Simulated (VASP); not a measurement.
**CoCl2: single point with PBEsol+U**

The system is CoCl2.

```
Co Cl
1.0
     0.00000    3.06186    3.06186
     3.06186    0.00000    3.06186
     3.06186    3.06186    0.00000
Co Cl
1 2
Direct
  0.00000 0.00000 0.00000
  0.25000 0.25000 0.25000
  0.75000 0.75000 0.75000
```

The cell comes from a database or a generator and needn't be the stable form of this composition.

* Program: VASP 6.6.1
* Task: single point
* Functional: PBEsol
* Potentials or basis: VASP PAW PBE potentials, release 64 (Co, Cl)
* Cutoff: 520 eV
* k mesh: 5 × 5 × 5
* Occupations: gaussian, width 0.05 eV
* Spin: collinear spin, ferromagnetic start
* Starting moments: [2.0, 0.0, 0.0] μB
* Hubbard terms: Co d U = 6 eV

```
Pressure                                              : -0.9 GPa
Band gap on the k mesh                                : 2.61 eV, direct
Net moment                                            : 3.00 μB per cell
Site moments                                          : Co +2.77; Cl +0.09 μB
Valence electrons inside the program's atomic spheres : Co 7.49; Cl 5.10
```

Levels at points of the mesh, in eV from the valence-band top:
Spin up:
```tsv
k point	band 11	band 12	band 13	band 14	band 15	band 16
(0.00, 0.00, 0.00)	-1.05	-1.05	-1.05	2.85	5.65	5.65
```
Spin down:
| k point | band 8 | band 9 | band 10 | band 11 | band 12 | band 13 |
| --- | --- | --- | --- | --- | --- | --- |
| (0.00, 0.00, 0.00) | -0.92 | -0.92 | -0.92 | 3.32 | 3.32 | 3.32 |

Eigenvalues of the final occupation matrices:
| site | spin | trace | eigenvalues |
| --- | --- | --- | --- |
| site 1 d | 1 | 4.90 | 0.97 0.97 0.99 0.99 0.99 |
| site 1 d | 2 | 2.14 | 0.07 0.07 0.07 0.96 0.96 |

Wall time 16 s on 1 thread of Intel(R) Xeon(R) Platinum 8559C (Emerald Rapids), with other jobs on the host, peak memory 0.2 GiB.

Caveat: the PAW data sets were made with another functional, which shifts forces and pressure a little; an odd mesh through Γ misses points on the zone boundary, where band edges often lie; a cell with one magnetic atom can't hold antiferromagnetic order, which such compounds often take.
